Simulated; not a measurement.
A plane-wave DFT run (scalar-relativistic PAW potentials unless the input names others): input and command.

```yaml
crystal:
  lattice:
    - [2.6194830995, 0.0, 0.0]
    - [-1.3097415497, 2.2685389089, 0.0]
    - [0.0, 0.0, 10.6947000496]
  atoms:
    - { symbol: Co, position: [0.0, 0.0, -0.0005560061], spin: 1.31 }
    - { symbol: H, position: [0.6666666667, 0.3333333333, 0.1078208004] }
    - { symbol: Co, position: [0.3333333333, 0.6666666667, 0.1996882342], spin: 1.31 }
    - { symbol: H, position: [0.0, 0.0, 0.3001777328] }
    - { symbol: Co, position: [0.6666666667, 0.3333333333, 0.4], spin: 1.31 }
    - { symbol: H, position: [0.3333333333, 0.6666666667, 0.4998222672] }
    - { symbol: Co, position: [0.0, 0.0, 0.6003117658], spin: 1.31 }
    - { symbol: H, position: [0.6666666667, 0.3333333333, 0.6921791996] }
    - { symbol: Co, position: [0.3333333333, 0.6666666667, 0.8005560061], spin: 1.31 }
    - { symbol: H, position: [0.6666666667, 0.3333333333, 0.9] }
basis:
  ecutwfc: 420
  ecutrho_ratio: 1
kpoints:
  mp_grid: { grid: [18, 18, 4] }
hamiltonian:
  xc: pbe
scf:
  occupations: { method: gaussian, width: 0.1 }
  max_iter: 80
output:
  forces: true
  eigenvalues: true
  stress: true
magnetization:
  spin_polarized: true
```

```bash
dft run input.yaml --threads 2 --pin off --max-ram 4096MiB --backend cpu --events-out ev --progress --plain --runs-dir out
```

Abridged log:
```
Basis set: ecut = 420 eV, 1265 PW (Γ), exchange–correlation on 32×32×108 points (8 copies of the dense FFT grid, shifted against one another)
Bands: 59, of which v1, the nominal top of the filled ones, is band 45 counted from 1 (44 counted from 0)
Symmetry: 12 space group operations
k-points: 138 of 1296
SCF iter   1: F=—  HF=-25708.670741 eV  |F-HF|=—  |Δ(HF+E_count)|=         —  Δρ=9.48e-2 (↑2.16e-2 ↓9.48e-2) dr2=3.79e0  dr2_m=1.50e0  M=7.195 μB ∫|m|=8.496 μB  β_m=0.30  ethr=3.10e-3  ⟨swp⟩=5.3  Hψ=50272  notcnv=0  defer=177
Mixer restart at iter 1: flushing history
spin=Collinear: Kerker preconditioning applied to the charge; magnetization (m = ρ↑ − ρ↓) channel mixes plain (no charge-response kernel on spin).
SCF iter   2: F=—  HF=-25708.863973 eV  |F-HF|=—  |Δ(HF+E_count)|=   1.93e-1  Δρ=4.13e-2 (↑3.45e-2 ↓4.13e-2) dr2=4.14e-1  dr2_m=7.33e-1  M=7.064 μB ∫|m|=8.435 μB  β_m=0.42  ethr=3.10e-3  ⟨swp⟩=2.4  Hψ=23811  notcnv=0  defer=1550
SCF iter   3: F=—  HF=-25712.403417 eV  |F-HF|=—  |Δ(HF+E_count)|=    3.54e0  Δρ=1.79e-2 (↑1.79e-2 ↓7.62e-3) dr2=1.47e-1  dr2_m=5.41e-2  M=6.700 μB ∫|m|=8.130 μB  β_m=0.53  ethr=4.60e-4  ⟨swp⟩=2.0  Hψ=24642  notcnv=0  defer=1552
SCF iter   4: F=—  HF=-25713.962195 eV  |F-HF|=—  |Δ(HF+E_count)|=    1.56e0  Δρ=1.62e-2 (↑1.05e-2 ↓1.62e-2) dr2=2.75e-1  dr2_m=1.41e-2  M=6.387 μB ∫|m|=7.837 μB  β_m=0.77  ethr=1.63e-4  ⟨swp⟩=2.0  Hψ=27387  notcnv=0  defer=1552
SCF iter   5: F=—  HF=-25714.448997 eV  |F-HF|=—  |Δ(HF+E_count)|=   4.87e-1  Δρ=5.96e-3 (↑4.33e-3 ↓5.96e-3) dr2=4.30e-2  dr2_m=8.41e-4  M=6.148 μB ∫|m|=7.585 μB  β_m=0.67  ethr=1.63e-4  ⟨swp⟩=2.0  Hψ=30451  notcnv=0  defer=1516
SCF iter   6: F=—  HF=-25714.463878 eV  |F-HF|=—  |Δ(HF+E_count)|=   1.49e-2  Δρ=1.82e-3 (↑1.82e-3 ↓1.47e-3) dr2=4.50e-3  dr2_m=1.00e-4  M=6.125 μB ∫|m|=7.562 μB  β_m=0.75  ethr=4.77e-5  ⟨swp⟩=2.0  Hψ=26214  notcnv=0  defer=1411
SCF iter   7: F=—  HF=-25714.472136 eV  |F-HF|=—  |Δ(HF+E_count)|=   8.26e-3  Δρ=1.36e-3 (↑6.62e-4 ↓1.36e-3) dr2=1.55e-3  dr2_m=3.11e-4  M=6.099 μB ∫|m|=7.539 μB  β_m=0.81  ethr=5.00e-6  ⟨swp⟩=2.0  Hψ=22304  notcnv=0  defer=1398
SCF iter   8: F=—  HF=-25714.472382 eV  |F-HF|=—  |Δ(HF+E_count)|=   2.46e-4  Δρ=8.82e-4 (↑3.06e-4 ↓8.82e-4) dr2=4.35e-4  dr2_m=1.42e-4  M=6.092 μB ∫|m|=7.531 μB  β_m=0.91  ethr=1.72e-6  ⟨swp⟩=1.7  Hψ=19214  notcnv=0  defer=1405
SCF iter   9: F=—  HF=-25714.472413 eV  |F-HF|=—  |Δ(HF+E_count)|=   3.11e-5  Δρ=4.05e-4 (↑2.60e-4 ↓4.05e-4) dr2=1.60e-4  dr2_m=1.14e-5  M=6.087 μB ∫|m|=7.525 μB  β_m=0.68  ethr=4.84e-7  ⟨swp⟩=2.0  Hψ=23551  notcnv=0  defer=1411
SCF iter  10: F=—  HF=-25714.472398 eV  |F-HF|=—  |Δ(HF+E_count)|=   1.45e-5  Δρ=2.91e-4 (↑5.33e-5 ↓2.91e-4) dr2=6.31e-5  dr2_m=1.10e-5  M=6.086 μB ∫|m|=7.524 μB  β_m=0.84  ethr=1.78e-7  ⟨swp⟩=2.0  Hψ=21410  notcnv=0  defer=1411
SCF iter  11: F=—  HF=-25714.472193 eV  |F-HF|=—  |Δ(HF+E_count)|=   2.06e-4  Δρ=1.09e-4 (↑1.09e-4 ↓4.98e-5) dr2=5.22e-6  dr2_m=2.44e-6  M=6.087 μB ∫|m|=7.524 μB  β_m=0.88  ethr=7.01e-8  ⟨swp⟩=2.1  Hψ=23305  notcnv=0  defer=1411
SCF iter  12: F=—  HF=-25714.472193 eV  |F-HF|=—  |Δ(HF+E_count)|=   1.25e-7  Δρ=6.94e-5 (↑4.42e-5 ↓6.94e-5) dr2=4.94e-6  dr2_m=1.39e-7  M=6.087 μB ∫|m|=7.524 μB  β_m=0.72  ethr=5.80e-9  ⟨swp⟩=2.0  Hψ=28305  notcnv=0  defer=1411
SCF iter  13: F=—  HF=-25714.472193 eV  |F-HF|=—  |Δ(HF+E_count)|=   1.96e-7  Δρ=3.43e-5 (↑2.07e-5 ↓3.43e-5) dr2=8.54e-7  dr2_m=1.51e-7  M=6.086 μB ∫|m|=7.523 μB  β_m=0.76  ethr=5.49e-9  ⟨swp⟩=2.6  Hψ=28587  notcnv=0  defer=1411
SCF iter  14: F=—  HF=-25714.472193 eV  |F-HF|=—  |Δ(HF+E_count)|=   1.87e-7  Δρ=1.06e-5 (↑4.57e-6 ↓1.06e-5) dr2=4.23e-8  dr2_m=2.51e-8  M=6.086 μB ∫|m|=7.523 μB  β_m=0.88  ethr=9.49e-10  ⟨swp⟩=2.0  Hψ=21666  notcnv=0  defer=1411
SCF iter  15: F=—  HF=-25714.472193 eV  |F-HF|=—  |Δ(HF+E_count)|=   2.59e-8  Δρ=1.01e-5 (↑3.37e-6 ↓1.01e-5) dr2=1.72e-7  dr2_m=8.07e-9  M=6.086 μB ∫|m|=7.523 μB  β_m=0.94  ethr=4.71e-11  ⟨swp⟩=2.0  Hψ=28533  notcnv=0  defer=1411
SCF iter  16: F=-25714.472193 eV  HF=-25714.472193 eV  |F-HF|=4.62e-9  |Δ(HF+E_count)|=   2.31e-9  Δρ=1.46e-6 (↑6.53e-7 ↓1.46e-6) dr2=4.59e-9  dr2_m=1.89e-10  M=6.086 μB ∫|m|=7.523 μB  ethr=4.71e-11  ⟨swp⟩=7.0  Hψ=57168  notcnv=0
SCF 1 converged in 16 iterations: F = -25714.472193 eV  dr2 = 4.59e-9
SCF converged after 16 iterations
Magnetization: 6.0862 μB (48.0431 up, 41.9569 down)
Absolute magnetization: 7.5238 μB (∫|ρ↑−ρ↓|, with the PAW one-centre terms)
Spin contamination: 0.0724 ħ² per cell (⟨S²⟩ above its minimum at these occupations)
Per-site moments (μB) at R_I (Å): [(1.24767982, 0.76265808), (-0.02123081, 0.74393392), (1.09604780, 0.74393392), (-0.02745425, 0.76361923), (1.17580219, 0.76361923), (-0.02745425, 0.76361923), (1.09604780, 0.74393392), (-0.02123081, 0.74393392), (1.24767982, 0.76265808), (-0.02452490, 0.76265808)]
Free energy (F): -25714.472193 eV
Harris-Foulkes:  -25714.472193 eV  (|F-HF|=4.62e-9)
Internal energy: -25714.439120 eV  (E = F + TS)
E sigma→0 (E₀):  -25714.455657 eV
Entropy (-TS):   -0.033072 eV (-3.307 meV/atom)
Fermi energy:    17.450123 eV
--- Forces (eV/Å), atoms counted from 1 ---
  atom   1  Co     0.00000000     0.00000000    -1.84056588
  atom   2  H      0.00000000     0.00000000     0.21922235
  atom   3  Co     0.00000000     0.00000000    -1.76582833
  atom   4  H      0.00000000     0.00000000     0.00466856
  atom   5  Co     0.00000000     0.00000000     0.00000000
  atom   6  H      0.00000000     0.00000000    -0.00466856
  atom   7  Co     0.00000000     0.00000000     1.76582833
  atom   8  H      0.00000000     0.00000000    -0.21922235
  atom   9  Co     0.00000000     0.00000000     1.84056588
  atom  10  H      0.00000000     0.00000000     0.00000000
--- Stress (GPa, compression-positive) ---
       42.351554       0.000000       0.000000
        0.000000      42.351554       0.000000
        0.000000       0.000000      44.012241
  P = ⅓ Tr σ = 42.9051 GPa (429.051 kbar)
```

What is wrong with this input?

The fault is a density cutoff too low for products of the waves, which reach up to 4 times the waves' cutoff (basis.ecutrho_ratio: not typed → 1, the first being the value of the sound run). Setting it back cures it. The log, from which this was withheld above, says: «Warning: basis.ecutrho_ratio = 1 (ecutrho = 420 eV) is below the records' recommended 1680 eV» «settings of this run that can trade accuracy for cost: basis.ecutrho_ratio < 4. Do not mix this run's numbers with those of runs without the same settings; the input reference describes each key» The run converged all the same, with an energy at zero smearing 471 meV/atom below the reference's, pressure 42.91 GPa, largest force 1.841 eV/Å, no gap on the mesh, so convergence alone doesn't show that an input is right. A reference run on usual settings, whose relaxation ended at this geometry, converged, and the end of its own relaxation has pressure 0.01 GPa, largest force 0.001 eV/Å, no gap on the mesh.

Time: 44 s on 2 threads of Intel(R) Xeon(R) 6975P-C (Granite Rapids), with other jobs on the host, peak memory 1 GiB.